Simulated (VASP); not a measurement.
# InP (I-4m2) in VASP: notebook

The runs below take InP through single point, with r2SCAN, PBE, HSE06.

All numbers are computed with VASP 6.6.1; they aren't measurements. Logs are shortened: lines on timing, memory, paths and dates and some standing lists are left out, and cuts for length are marked.

## 1. The cell of the first run

Symmetry: I-4m2, No. 119, tetragonal system. The conventional cell has a = 4.151 Å, b = 4.151 Å, c = 5.908 Å, α = 90.00°, β = 90.00°, γ = 90.00°. Around In (site symmetry -4m2) lie 4 P at 2.55 Å. P (site symmetry -4m2) is surrounded by 4 In at 2.55 Å.

The cell was built by a generator and needn't be a form met in nature.

## 2. Single point, r2SCAN (biaxial_xy strain -0.6%)

POSCAR

```
InP
1.0
    0.0000000000      2.9348833962      2.9537876370
    2.9348833962      0.0000000000      2.9537876370
    2.9348833962      2.9348833962      0.0000000000
In P
1 1
Direct
    0.0000000000      0.0000000000      0.0000000000
    0.2500000000      0.2500000000      0.2500000000
```

INCAR.step1

```
PREC     = Accurate       # precision mode
ENCUT    = 520            # plane-wave cutoff, eV
ISMEAR   = 0              # smearing method
SIGMA    = 0.01           # smearing width, eV
LREAL    = False          # projectors in reciprocal space
LASPH    = True           # aspherical terms in the spheres
NELM     = 100            # most SCF steps
NBANDS   = 16             # bands
GGA      = PE             # functional
ALGO     = Normal         # electronic algorithm
EDIFF    = 1E-4           # SCF threshold, eV
LWAVE    = True           # write WAVECAR
LCHARG   = False          # write CHGCAR
```

INCAR.step2

```
PREC     = Accurate       # precision mode
ENCUT    = 520            # plane-wave cutoff, eV
EDIFF    = 1E-6           # SCF threshold, eV
ISMEAR   = 0              # smearing method
SIGMA    = 0.01           # smearing width, eV
LREAL    = False          # projectors in reciprocal space
LASPH    = True           # aspherical terms in the spheres
NELM     = 100            # most SCF steps
ALGO     = Normal         # electronic algorithm
ISIF     = 2              # what is computed and relaxed
LWAVE    = False          # write WAVECAR
LCHARG   = True           # write CHGCAR
METAGGA  = R2SCAN         # meta-GGA
LMIXTAU  = True         
LELF     = True           # ELF
LVHAR    = True         
NBANDS   = 16             # bands
ISTART   = 1
```

KPOINTS

```
Automatic mesh
0
Gamma
  8 8 8
```

Potentials or basis: VASP PAW PBE potentials, release 64 (In_d, P).

Started as:

```sh
cat potpaw_PBE.64/In_d/POTCAR potpaw_PBE.64/P/POTCAR > POTCAR
cp INCAR.step1 INCAR
mpirun -np 1 vasp_std > vasp.out
cp INCAR.step2 INCAR
mpirun -np 1 vasp_std > vasp.out
```

OUTCAR:

```text
PREC = Accurate
   ENCUT = 520
   EDIFF = 1E-6
   ISMEAR = 0
   LREAL = False
   LASPH = True
   NELM = 100
   ISIF = 2
   METAGGA = R2SCAN
   ISTART = 1

 ion  position               nearest neighbor table
   1  0.000  0.000  0.000-   2 2.55   2 2.55   2 2.55   2 2.55
   2  0.250  0.250  0.250-   1 2.55   1 2.55   1 2.55   1 2.55

  LATTYP: Found a body centered tetragonal cell.
 ALAT       =     4.1505519029
 C/A-ratio  =     1.4233228284

  Lattice vectors:

 A1 = (  -2.9348833962,   0.0000000000,   2.9537876370)
 A2 = (   2.9348833962,   0.0000000000,   2.9537876370)
 A3 = (   0.0000000000,   2.9348833962,  -2.9537876370)

Analysis of symmetry for initial positions (statically):
=====================================================================
 Subroutine PRICEL returns:
 Original cell was already a primitive cell.

 Routine SETGRP: Setting up the symmetry group for a
 body centered tetragonal supercell.

 Subroutine GETGRP returns: Found  8 space group operations
 (whereof  8 operations were pure point group operations)
 out of a pool of 16 trial point group operations.

The static configuration has the point symmetry D_2d.

Analysis of symmetry for dynamics (positions and initial velocities):
=====================================================================
 Subroutine PRICEL returns:
 Original cell was already a primitive cell.

 Routine SETGRP: Setting up the symmetry group for a
 body centered tetragonal supercell.

 Subroutine GETGRP returns: Found  8 space group operations
 (whereof  8 operations were pure point group operations)
 out of a pool of 16 trial point group operations.

The dynamic configuration has the point symmetry D_2d.

 Subroutine INISYM returns: Found  8 space group operations
 (whereof  8 operations are pure point group operations),
 and found     1 'primitive' translations

----------------------------------------------------------------------------------------

                                     Primitive cell

  volume of cell :      50.8851

  direct lattice vectors                    reciprocal lattice vectors
     0.000000000  2.934883396  2.953787637    -0.170364520  0.170364520  0.169274187
     2.934883396  0.000000000  2.953787637     0.170364520 -0.170364520  0.169274187
     2.934883396  2.934883396  0.000000000     0.170364520  0.170364520 -0.169274187

  length of vectors
     4.163940676  4.163940676  4.150551903     0.294451846  0.294451846  0.294451846

  position of ions in fractional coordinates (direct lattice)
     0.000000000  0.000000000  0.000000000
     0.250000000  0.250000000  0.250000000

  ion indices of the primitive-cell ions
   primitive index   ion index
                 1           1
                 2           2

----------------------------------------------------------------------------------------

 KPOINTS: Automatic mesh

Automatic generation of k-mesh.
 Grid dimensions read from file:
 generate k-points for:    8    8    8

 Generating k-lattice:

  Cartesian coordinates                     Fractional coordinates (reciprocal lattice)
    -0.021295565  0.021295565  0.021159273     0.125000000 -0.000000000  0.000000000
     0.021295565 -0.021295565  0.021159273    -0.000000000  0.125000000  0.000000000
     0.021295565  0.021295565 -0.021159273     0.000000000  0.000000000  0.125000000

  Length of vectors
     0.036806481  0.036806481  0.036806481

  Shift w.r.t. Gamma in fractional coordinates (k-lattice)
     0.000000000  0.000000000  0.000000000

 Subroutine IBZKPT returns following result:
 ===========================================

 Found     59 irreducible k-points:

 Following reciprocal coordinates:
            Coordinates               Weight
  0.000000  0.000000  0.000000      1.000000
  0.125000  0.000000  0.000000      8.000000
  0.250000  0.000000  0.000000      8.000000
  0.375000  0.000000  0.000000      8.000000
  0.500000  0.000000  0.000000      4.000000
  0.125000  0.125000  0.000000      2.000000
[... 16 lines left out ...]
  0.250000  0.000000  0.125000     16.000000
  0.375000  0.000000  0.125000     16.000000
 [... further k-points ...]
   k-points           NKPTS =     59   k-points in BZ     NKDIM =     59   number of bands    NBANDS=     16
   number of dos      NEDOS =    301   number of ions     NIONS =      2
   total plane-waves  NPLWV =  32768
   dimension x,y,z NGX =    32 NGY =   32 NGZ =   32
   dimension x,y,z NGXF=    64 NGYF=   64 NGZF=   64
   ions per type =               1   1
   NGX,Y,Z   is equivalent  to a cutoff of  12.78, 12.78, 12.82 a.u.
   NGXF,Y,Z  is equivalent  to a cutoff of  25.55, 25.55, 25.63 a.u.
 SYSTEM =  unknown system
   PREC   = accura    normal or accurate (medium, high low for compatibility)
   ISTART =      1    job   : 0-new  1-cont  2-samecut
   ICHARG =      0    charge: 1-file 2-atom 10-const
   ISPIN  =      1    spin polarized calculation?
   LNONCOLLINEAR =      F non collinear calculations
   LSORBIT =      F    spin-orbit coupling
   LASPH  =      T    aspherical Exc in radial PAW
   ENCUT  =  520.0 eV  38.22 Ry    6.18 a.u.   7.74  7.74  7.72*2*pi/ulx,y,z
   NELM   =    100;   NELMIN=  2; NELMDL=  0     # of ELM steps
   EDIFF  = 0.1E-05   stopping-criterion for ELM
   LREAL  =      F    real-space projection
   EDIFFG = 0.1E-04   stopping-criterion for IOM
   NSW    =      0    number of steps for IOM
   IBRION =     -1    ionic relax: 0-MD 1-quasi-New 2-CG
   NFREE  =      0    steps in history (QN), initial steepest desc. (CG)
   ISIF   =      2    stress and relaxation
   ISYM   =      2    0-nonsym 1-usesym 2-fastsym
   POTIM  = 0.5000    time-step for ionic-motion
   TEBEG  =    0.0;   TEEND  =   0.0 temperature during run
   PSTRESS=    0.0 pullay stress
   NELECT =      18.0000    total number of electrons
   NUPDOWN=      -1.0000    fix difference up-down
   EMIN   =  10.00;   EMAX   =-10.00  energy-range for DOS
   EFERMI =   0.00;   METHOD = LEGACY
   ISMEAR =     0;   SIGMA  =   0.01  broadening in eV -4-tet -1-fermi 0-gaus
   EFERMI_NEDOS =   21; number of points for ismear=-14 and -15
   IALGO  =     38    algorithm
   IMIX   =      4    mixing-type and parameters
     AMIX     =   0.40;   BMIX     =  1.00
     AMIX_MAG =   1.60;   BMIX_MAG =  1.00
  volume/ion in A,a.u.               =      25.44       171.69
  Fermi-wavevector in a.u.,A,eV,Ry     =   1.157805  2.187934 18.238772  1.340512
  Thomas-Fermi vector in A             =   2.294413
   LORBIT       =      0    0 simple, 1 ext, 2 COOP (PROOUT), +10 PAW based schemes
   METAGGA = R2SCAN    functional components
   LHFCALC =     F    Hartree Fock is set to
   AEXX    =    0.0000 exact exchange contribution
   IVDW    =     0    specifies the selected vdW correction
   LEPSILON=     F    determine dielectric tensor
   LRPA    =     F    only Hartree local field effects (RPA)
 non-spin polarized calculation
 Gauss-broadening in eV      SIGMA  =   0.01
  energy-cutoff  :      520.00
  volume of cell :       50.89
 maximum number of plane-waves:      1387
   NGX = 15   NGY = 15   NGZ = 15

 number of electron      18.0000007 magnetization

 Free energy of the ion-electron system (eV)
  ---------------------------------------------------
  ext. energy  EPLUGINS =         0.00000000
  ---------------------------------------------------
  free energy    TOTEN  =       -32.29564895 eV

  energy without entropy =      -32.29564895  energy(sigma->0) =      -32.29564895

 E-fermi :   4.9972     XC(G=0):  -9.8306

 val. band max:        4.9031734286   @ k =   0.0000   0.0000   0.0000
 cond. band min:       5.9977377237   @ k =   0.0000   0.0000   0.0000
 fundamental gap:      1.0945642950
 Fermi energy:         4.9971648387

 k-point     1 :       0.0000    0.0000    0.0000
  band No.  band energies     occupation
      1      -9.7440      2.00000
      2      -9.7412      2.00000
      3      -9.7412      2.00000
      4      -9.5692      2.00000
      5      -9.5683      2.00000
      6      -7.0311      2.00000
[... 8 lines left out ...]
     15      14.7460      0.00000
     16      14.8483      0.00000

 k-point     2 :       0.1250    0.0000    0.0000
  band No.  band energies     occupation
      1      -9.7630      2.00000
      2      -9.7352      2.00000
      3      -9.7334      2.00000
      4      -9.5692      2.00000
      5      -9.5680      2.00000
      6      -6.8458      2.00000
[... 8 lines left out ...]
     15      14.1864      0.00000
     16      14.7604      0.00000

 k-point     3 :       0.2500    0.0000    0.0000
  band No.  band energies     occupation
      1      -9.8102      2.00000
      2      -9.7183      2.00000
      3      -9.7165      2.00000
      4      -9.5670      2.00000
      5      -9.5652      2.00000
      6      -6.3305      2.00000
[... 8 lines left out ...]
     15      13.9430      0.00000
     16      14.5157      0.00000

 k-point     4 :       0.3750    0.0000    0.0000
  band No.  band energies     occupation
      1      -9.8540      2.00000
      2      -9.7048      2.00000
      3      -9.7031      2.00000
      4      -9.5611      2.00000
      5      -9.5586      2.00000
      6      -5.6469      2.00000
[... 8 lines left out ...]
     15      14.9074      0.00000
     16      14.9297      0.00000
[... 324 lines left out ...]
 k-point    22 :       0.1250    0.0000    0.1250
  band No.  band energies     occupation
      1      -9.7771      2.00000
      2      -9.7284      2.00000
      3      -9.7260      2.00000
      4      -9.5752      2.00000
      5      -9.5631      2.00000
      6      -6.7837      2.00000
[... 8 lines left out ...]
     15      14.9203      0.00000
     16      15.1980      0.00000

 k-point    23 :       0.2500    0.0000    0.1250
  band No.  band energies     occupation
      1      -9.8158      2.00000
      2      -9.7127      2.00000
      3      -9.7092      2.00000
      4      -9.5795      2.00000
      5      -9.5578      2.00000
      6      -6.3775      2.00000
[... 8 lines left out ...]
     15      14.8237      0.00000
     16      15.8263      0.00000

 k-point    24 :       0.3750    0.0000    0.1250
  band No.  band energies     occupation
      1      -9.8547      2.00000
      2      -9.7005      2.00000
      3      -9.6943      2.00000
      4      -9.5765      2.00000
      5      -9.5528      2.00000
      6      -5.7349      2.00000
[... 8 lines left out ...]
     15      15.4183      0.00000
     16      15.5092      0.00000

 [... further k-points ...]

------------------------ aborting loop because EDIFF is reached ----------------------------------------

  FORCE on cell =-STRESS in cart. coord.  units (eV):
  Direction    XX          YY          ZZ          XY          YZ          ZX
  --------------------------------------------------------------------------------------
  -------------------------------------------------------------------------------------
  Total        0.2758815      0.2758815      0.1837165      0.0000000      0.0000000      0.0000000
  in kB        8.6864462      8.6864462      5.7845261      0.0000000      0.0000000      0.0000000
  external PRESSURE =       7.7191395 kB  Pullay stress =       0.0000000 kB

 VOLUME and BASIS-vectors are now :
 -----------------------------------------------------------------------------
  energy-cutoff  :      520.00
  volume of cell :       50.89
      direct lattice vectors                 reciprocal lattice vectors
     0.000000000  2.934883396  2.953787637    -0.170364520  0.170364520  0.169274187
     2.934883396  0.000000000  2.953787637     0.170364520 -0.170364520  0.169274187
     2.934883396  2.934883396  0.000000000     0.170364520  0.170364520 -0.169274187

 POSITION                                       TOTAL-FORCE (eV/Angst)
 -----------------------------------------------------------------------------------
      0.00000      0.00000      0.00000         0.000000      0.000000      0.000000
      1.46744      1.46744      1.47689        -0.000000     -0.000000     -0.000000
 -----------------------------------------------------------------------------------
    total drift:                               -0.000003     -0.000003     -0.000001

  FREE ENERGIE OF THE ION-ELECTRON SYSTEM (eV)
  ---------------------------------------------------
  free  energy   TOTEN  =       -32.2956489490 eV

  energy  without entropy=      -32.2956489490  energy(sigma->0) =      -32.29564895
```

Wall time 2 min (1 thread of Intel Xeon Platinum 8488C (Sapphire Rapids), shared host); peak memory 0.21 GiB.

What came out:

- Free energy: -32.2956 eV
- Pressure: 0.8 GPa
- Band gap on the k mesh: 1.09 eV, direct

Stress tensor (GPa, compression positive):
```
0.87 0.00 0.00
0.00 0.87 0.00
0.00 0.00 0.58
```

Levels at points of the mesh, in eV from the valence-band top:
| k point | band 6 | band 7 | band 8 | band 9 | band 10 | band 11 | band 12 | band 13 |
| --- | --- | --- | --- | --- | --- | --- | --- | --- |
| (0.00, 0.00, 0.00) | -11.93 | -0.03 | 0.00 | 0.00 | 1.09 | 4.43 | 4.43 | 4.44 |
| (0.50, 0.00, 0.00) | -10.16 | -5.83 | -1.02 | -0.98 | 1.83 | 5.13 | 5.17 | 7.52 |
| (0.50, 0.50, 0.00) | -9.51 | -5.87 | -2.36 | -2.36 | 2.04 | 2.58 | 9.76 | 10.23 |
| (0.50, 0.00, 0.50) | -9.49 | -5.83 | -2.40 | -2.39 | 2.00 | 2.52 | 9.82 | 10.21 |

Caveat: the PAW data sets were made with another functional, which shifts forces and pressure a little; spin-orbit coupling is left out, which moves the levels of the heavy elements.

[end of part 1 of 2]
